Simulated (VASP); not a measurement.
# Sn: nudged elastic band

Sn, defect, 15 atoms in the cell. PBE, nudged elastic band; PAW potentials Sn_d (PBE set).

Path: a Sn atom hops into a neighbouring Sn vacancy; Moving images: 1.

## Input

INCAR.step1:
```
SYSTEM = Sn
  PREC = Normal
  ENCUT = 250
  EDIFF = 1E-6
  ISMEAR = 1
  SIGMA = 0.1
  LREAL = .False.
  LASPH = .True.
  NELM = 100
  ALGO = Normal
  LWAVE = .False.
  LCHARG = .False.
  IBRION = 2
  NSW = 100
  ISIF = 2
  EDIFFG = -0.02
  POTIM = 0.5
  KPAR = 8
```

INCAR.step3, as INCAR.step1 but for:
```
- IBRION = 2
- ISIF = 2
- EDIFFG = -0.02
- POTIM = 0.5
+ IBRION = 1
+ POTIM = 0.3
+ EDIFFG = -0.05
+ SPRING = -5
+ IMAGES = 1
```

KPOINTS:
```
k-points
0
Gamma
  4 4 4
```

00/POSCAR:
```
Sn
1.0
   -5.8802809106      5.8802809106      3.1986039778
    5.8802809106     -5.8802809106      3.1986039778
    5.8802809106      5.8802809106     -3.1986039778
Sn
15
Direct
    0.0005659979      0.9994340021      0.5000000000
    0.0005659979      0.5005659979      0.0011319957
    0.9929635794      0.4929635794      0.5000000000
    0.4994340021      0.9994340021      0.9988680043
    0.5070364206      0.0070364206      0.5000000000
    0.5000000000      0.5000000000      0.0000000000
    0.4994340021      0.5005659979      0.5000000000
    0.3668490506      0.1191626460      0.2476864046
    0.3672268233      0.1227489134      0.7555220902
    0.3672268233      0.6117047331      0.2444779098
    0.3882952669      0.6327731767      0.7555220902
    0.8808373540      0.1285237586      0.2476864046
    0.8714762414      0.1191626460      0.7523135954
    0.8772510866      0.6327731767      0.2444779098
    0.8808373540      0.6331509494      0.7523135954
```

01/POSCAR:
```
Sn
1.0
   -5.8802809106      5.8802809106      3.1986039778
    5.8802809106     -5.8802809106      3.1986039778
    5.8802809106      5.8802809106     -3.1986039778
Sn
15
Direct
    0.0166699126      1.0050093572      0.5055721092
    0.0166699126      0.5110978034      0.0116605554
    1.0023336519      0.4967615427      0.5055721092
    0.5092983036      1.0021214873      1.0089238525
    0.5177803908      0.0106035744      0.5071768163
    0.5113743105      0.5002797530      0.0110945575
    0.5092983036      0.5003744511      0.5071768163
    0.1999997398      0.0666666871      0.1333330526
    0.3833304206      0.1283241144      0.7610943784
    0.3833304206      0.6222360422      0.2550063062
    0.3976654685      0.6365710901      0.7610943784
    0.8907016680      0.1312115370      0.2577425177
    0.8822202857      0.1227301546      0.7594901310
    0.8886255433      0.6330532550      0.2555722882
    0.8907016680      0.6329591503      0.7594901310
```

02/POSCAR:
```
Sn
1.0
   -5.8802809106      5.8802809106      3.1986039778
    5.8802809106     -5.8802809106      3.1986039778
    5.8802809106      5.8802809106     -3.1986039778
Sn
15
Direct
    0.0327738272      1.0105847123      0.5111442184
    0.0327738272      0.5216296089      0.0221891150
    1.0117037244      0.5005595061      0.5111442184
    0.5191626051      1.0048089724      1.0189797007
    0.5285243609      0.0141707283      0.5143536327
    0.5227486211      0.5005595061      0.0221891150
    0.5191626051      0.5001829044      0.5143536327
    0.0331504289      0.0141707283      0.0189797007
    0.3994340179      0.1338993154      0.7666666667
    0.3994340179      0.6327673513      0.2655347025
    0.4070356701      0.6403690035      0.7666666667
    0.9005659821      0.1338993154      0.2677986308
    0.8929643299      0.1262976632      0.7666666667
    0.9000000000      0.6333333333      0.2666666667
    0.9005659821      0.6327673513      0.7666666667
```

POSCAR.step1:
```
Sn
1.0
   -5.8802809106      5.8802809106      3.1986039778
    5.8802809106     -5.8802809106      3.1986039778
    5.8802809106      5.8802809106     -3.1986039778
Sn
15
Direct
    0.0000000000      0.0000000000      0.5000000000
    0.0000000000      0.5000000000      0.0000000000
    0.0000000000      0.5000000000      0.5000000000
    0.5000000000      0.0000000000      0.0000000000
    0.5000000000      0.0000000000      0.5000000000
    0.5000000000      0.5000000000      0.0000000000
    0.5000000000      0.5000000000      0.5000000000
    0.3750000000      0.1250000000      0.2500000000
    0.3750000000      0.1250000000      0.7500000000
    0.3750000000      0.6250000000      0.2500000000
    0.3750000000      0.6250000000      0.7500000000
    0.8750000000      0.1250000000      0.2500000000
    0.8750000000      0.1250000000      0.7500000000
    0.8750000000      0.6250000000      0.2500000000
    0.8750000000      0.6250000000      0.7500000000
```

POSCAR.step2:
```
Sn
1.0
   -5.8802809106      5.8802809106      3.1986039778
    5.8802809106     -5.8802809106      3.1986039778
    5.8802809106      5.8802809106     -3.1986039778
Sn
15
Direct
    0.0000000000      0.0000000000      0.5000000000
    0.0000000000      0.5000000000      0.0000000000
    0.0000000000      0.5000000000      0.5000000000
    0.5000000000      0.0000000000      0.0000000000
    0.5000000000      0.0000000000      0.5000000000
    0.5000000000      0.5000000000      0.0000000000
    0.5000000000      0.5000000000      0.5000000000
    0.0000000000      0.0000000000      0.0000000000
    0.3750000000      0.1250000000      0.7500000000
    0.3750000000      0.6250000000      0.2500000000
    0.3750000000      0.6250000000      0.7500000000
    0.8750000000      0.1250000000      0.2500000000
    0.8750000000      0.1250000000      0.7500000000
    0.8750000000      0.6250000000      0.2500000000
    0.8750000000      0.6250000000      0.7500000000
```

Commands (each step's output is kept before the next begins):
```
cat potpaw_PBE.64/Sn_d/POTCAR > POTCAR
cp INCAR.step1 INCAR
cp POSCAR.step1 POSCAR
mpirun -np 8 vasp_std > vasp.out
cp POSCAR.step2 POSCAR
mpirun -np 8 vasp_std > vasp.out
# 00 and 02 hold the relaxed ends; the images between are interpolated (pair-distance (IDPP))
cp INCAR.step3 INCAR
mpirun -np 8 vasp_std > vasp.out
```

## Result

- Barrier (eV): 0.050
- Barrier of the reverse step (eV): 0.050
- Energy of the second end over the first (eV): 0.000
- Top of the path (share of its length): 0.50
- Length of the path (Å): 3.01
- Steps of the band: 11
- Ionic steps, all stages: 33
- Electronic steps, all stages: 230

Energy along the relaxed band:

| Image | Distance along the path (Å) | Energy above the first end (eV) | Slope along the path (eV/Å) | Largest force across the path (eV/Å) |
|---|---|---|---|---|
| 0 | 0.000 | 0.000 | relaxed end |  |
| 1 | 1.506 | 0.050 | -0.000 | 0.047 |
| 2 | 3.013 | -0.000 | relaxed end |  |

The cell is Sn (16 atoms) with one Sn atom missing.

The two ends have the same energy within 0.01 eV.

Limits: the cell holds 15 atoms, so the vacancy or interstitial meets its own images and the barrier isn't that of a lone defect; the middle image stays on the straight, symmetric line between the sites; a way around it wasn't tried; a single image in the middle can't show two humps with a dip between them, and says nothing of the springs.

VASP 6.6.1 took 928 s on 8 cores (Intel Xeon Platinum 8488C (Sapphire Rapids)), a shared host.
